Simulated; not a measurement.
A Ga vacancy in wurtzite GaN, 95 atoms, charge 0

All numbers come from an electronic-structure code (PAW, plane waves, no spin–orbit coupling) at the single k point (¼, ¼, ¼) without its symmetry partners. The atoms were relaxed with PBEsol in a fixed cell; other functionals are single points on those atoms unless said otherwise. The valence top and gap of the host come from its small cell on a dense mesh, with the band extrema sought between the mesh points, lined up by the mean potential, PBEsol gap 1.87 eV, HSE06 gap 3.19 eV.

Cell: a = 9.548 Å, b = 11.025 Å, c = 10.371 Å, α = 90.00°, β = 90.00°, γ = 90.00°.

Nearest atoms after relaxation, from the placed atom (for vacancies from the middle of the vacant sites): N at 2.12 Å, N at 2.13 Å, N at 2.13 Å, N at 2.15 Å, Ga at 3.17 Å, Ga at 3.17 Å, Ga at 3.18 Å, Ga at 3.18 Å.

Chemical potentials μ are those of reference phases of the elements at zero temperature by the same functional (the usual solids, diamond for C, grey Sn, and the molecules H2, N2, O2, F2, Cl2, Br2 and S8).

| functional | E(defect) − E(host) − Σ nμ + q·E_VBM (eV) | monopole (eV) | alignment (eV) | formation energy at E_F = VBM (eV) | moment (μB) | wall time, shared host |
| --- | --- | --- | --- | --- | --- | --- |
| PBEsol | 7.56 | 0.00 | 0.00 | 7.56 | 3.0 | 11 s on NVIDIA GB300 (relaxation) |

(1) Estimate the formation energy and moment that HSE06 gives on these atoms.

HSE06 one-electron levels near the gap (the ten most localised at most), from the host's valence top:

```
level (eV)  spin  filling  atoms sharing it  element of the atom with most weight
     -0.29  down     1.00              60.5                                spread
     -0.28    up     1.00              61.5                                spread
     -0.20  down     1.00              59.0                                spread
     -0.19    up     1.00              60.0                                spread
      0.36  down     1.00               8.6                                     N
      1.63  down     0.00               7.3                                     N
      1.78  down     0.00               3.9                                     N
      1.94  down     0.00               4.9                                     N
```

PBEsol tends to spread a hole over several anions where a hybrid would trap it on one, and single points on PBEsol atoms lack that distortion.

All elements are taken at their own reference at once; growth conditions shift these energies, within the limits that competing phases set.

One k point and a cell of this size can leave errors of several tenths of an eV in such numbers.

Answers

(1) 7.88 eV at E_F = VBM, moment 3.0 μB.
